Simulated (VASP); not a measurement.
BeSe (rocksalt): one PBE relaxation of cell and atoms in two programs

Start cell

```
Be Se
1.0
     0.00000    2.21683    2.21683
     2.21683    0.00000    2.21683
     2.21683    2.21683    0.00000
Be Se
1 1
Direct
  0.00000 0.00000 0.00000
  0.50000 0.50000 0.50000
```

Datasets and cutoffs are each program's own. VASP's cell holds 8 valence electrons and the unnamed code's 18.

Cutoffs: 600 eV in VASP, 420 eV in the unnamed code. k meshes: 10×10×10 and 10×10×10.

```
                                              VASP                unnamed
relaxed cell vector lengths  3.480, 3.480, 3.480 Å  3.479, 3.479, 3.479 Å
        relaxed cell volume               29.81 Å³               29.77 Å³
```

The PBE relaxation behind this (2 atoms in its input) needed 22 s of wall time on one MPI rank of Intel Xeon Platinum 8488C. The command was `mpirun -np 1 vasp_std`. The host was shared with other jobs.
